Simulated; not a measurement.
An input:

```yaml
crystal:
  lattice:
    - [3.1715367744, 0.0, 0.0]
    - [0.0, 3.1715367744, 0.0]
    - [0.0, 0.0, 3.1715367744]
  atoms:
    - { symbol: Mg, position: [0.0, 0.0, 0.0] }
hamiltonian:
  xc: blyp
  pseudopotentials:
    kind: paw
    paw:
      Mg: "pseudopotentials/Mg.paw"
basis:
  ecutwfc: 420
  fft_grid_basis: typed
kpoints:
  mp_grid: { grid: [11, 11, 11], shift: [0, 0, 0] }
magnetization:
  spin_polarized: false
scf:
  occupations: { method: fermi_dirac, width: 0.1 }
  lower_state_search: "off"
output:
  stress: true
  write_density: true
  write_potential: true
  elf: true
  volumetric_format: npy
```

and its output:

```
Engine: dft, x86_64-unknown-linux-gnu
Pseudopotentials: kind: paw
Pseudopotential: Mg, paw, valence charge 10, recommended cutoff 420 eV (normal) 
Functional definition: BLYP
  parameter beta = 0.0042
  parameter a = 0.04918
  parameter b = 0.132
  parameter c = 0.2533
  parameter d = 0.349
  exchange = b88_x(beta = beta)
  correlation = lyp_c(a = a, b = b, c = c, d = d)
Crystal: 1 atoms, lattice volume = 31.901 Å³
Basis set: ecut = 420 eV, 619 PW (Γ), exchange–correlation on 48×48×48 points (8 copies of the dense FFT grid, shifted against one another)
Bands: 9, of which v1, the nominal top of the filled ones, is band 5 counted from 1 (4 counted from 0)
Symmetry: 48 space group operations
Space group: Pm-3m (ITA 221), of the structure as read, at distance tolerance 3.2e-5 Å
k-points: 56 of 1331
Non-local potential: Mg, projectors of the file, l = 0: 3, l = 1: 2, l = 2: 1
PAW form: soft (Blöchl's): semilocal exchange-correlation on the pseudo side does not see the compensation charge
PAW frozen core: Mg, regenerated for the run's functional, and the local potential with it (the file was generated under x = pbe(κ = 0.804, μ = 0.2195149727645171), c = pbe(β = 0.06672455060314922))
PAW one-centre angular grid: Mg, 110 points (default); XC on 64 Gauss nodes
Initial density: superposition of atomic densities (neutral atoms: chi_scale 0, normalization atom), corrected by the library's trained network
Initial wavefunctions: pseudopotential atomic-orbital guess
Functional: x = b88, c = lyp
SCF iter   1: F=—  HF=-1926.495455 eV  |F-HF|=—  |Δ(HF+E_count)|=         —  Δρ=3.86e-3  dr2=9.21e-3  ethr=1.77e-3  ⟨swp⟩=5.8  Hψ=3650  notcnv=0
SCF iter   2: F=—  HF=-1926.495289 eV  |F-HF|=—  |Δ(HF+E_count)|=   1.67e-4  Δρ=2.84e-3  dr2=5.26e-3  ethr=9.21e-5  ⟨swp⟩=1.0  Hψ=952  notcnv=0
SCF iter   3: F=—  HF=-1926.495208 eV  |F-HF|=—  |Δ(HF+E_count)|=   8.10e-5  Δρ=9.59e-4  dr2=6.47e-4  ethr=5.26e-5  ⟨swp⟩=1.0  Hψ=503  notcnv=0
SCF iter   4: F=—  HF=-1926.495295 eV  |F-HF|=—  |Δ(HF+E_count)|=   8.70e-5  Δρ=9.38e-5  dr2=2.39e-6  ethr=6.47e-6  ⟨swp⟩=1.9  Hψ=559  notcnv=0
SCF iter   5: F=—  HF=-1926.495294 eV  |F-HF|=—  |Δ(HF+E_count)|=   3.77e-7  Δρ=3.02e-5  dr2=1.40e-7  ethr=2.39e-8  ⟨swp⟩=2.0  Hψ=787  notcnv=0
SCF iter   6: F=-1926.495294 eV  HF=-1926.495294 eV  |F-HF|=2.20e-9  |Δ(HF+E_count)|=   6.67e-8  Δρ=4.63e-6  dr2=3.74e-9  ethr=1.00e-9  ⟨swp⟩=9.3  Hψ=3485  notcnv=0
SCF 1 converged in 6 iterations: F = -1926.495294 eV  dr2 = 3.74e-9
SCF converged after 6 iterations
Free energy (F): -1926.495294 eV
Harris-Foulkes:  -1926.495294 eV  (|F-HF|=2.20e-9)
Internal energy: -1926.479918 eV  (E = F + TS)
E sigma→0 (E₀):  -1926.487606 eV
Entropy (-TS):   -0.015377 eV (-15.377 meV/atom)
Fermi energy:    3.680733 eV
--- Per-component energies (eV) ---
  E_band       = -381.275189
  E_kinetic    = 73.794046
  E_local      = -1766.935350  (includes V_loc(G=0)·N_el)
  E_nonlocal   = 92.807365
  E_hartree    = 641.835316
  E_xc         = -26.756804
  E_vxc        = -34.548135  (∫ρ·V_xc dr)
  E_paw        = -297.121353  (= ΣΔE_a)
  E_vpaw       = -30.061498  (= ΣTr[D̂ρ^β])
  E_aug_tail   = 0.000001  (compensation charges beyond the density's cutoff)
  E_ewald      = -644.105377
  E_core_change = 0.002240  (= ΣΔE_core)
  E_smearing   = -0.015377  (= −TS)
  E_closure    = -0.000000  (closes the sum)
  Σ components = -1926.495294   (vs F -1926.495294, Δ=0.00e0)
--- Stress (GPa, compression-positive) ---
       -1.046498       0.000000       0.000000
        0.000000      -1.046498       0.000000
       -0.000000       0.000000      -1.046498
  P = ⅓ Tr σ = -1.0465 GPa (-10.465 kbar)
--- Band table (eV; the first three rows and the last of 56) ---
  k-point 0: bands = ["-72.7963", "-39.7423", "-39.7423", "-39.7423", "-1.9449", "11.2463", "11.2463", "12.0897", "12.0897"]
  k-point 1: bands = ["-72.7963", "-39.7437", "-39.7422", "-39.7422", "-1.8225", "9.5847", "11.3504", "12.1933", "12.1933"]
  k-point 2: bands = ["-72.7960", "-39.7474", "-39.7420", "-39.7420", "-1.4569", "7.5796", "11.6558", "12.5037", "12.5037"]
  k-point 55: bands = ["-72.7933", "-39.7562", "-39.7562", "-39.7562", "6.6033", "7.3800", "7.3800", "9.3807", "9.6020"]
```

Launched by

```sh
dft run input.yaml --threads 2 --pin off --max-ram 5120MiB --backend cpu --events-out ev --progress --plain --runs-dir out
```

On 2 threads of Intel(R) Xeon(R) Platinum 8375C CPU @ 2.90GHz (Ice Lake) (shared host) this took about 0.62 s of wall time and 1.1 s of CPU time.
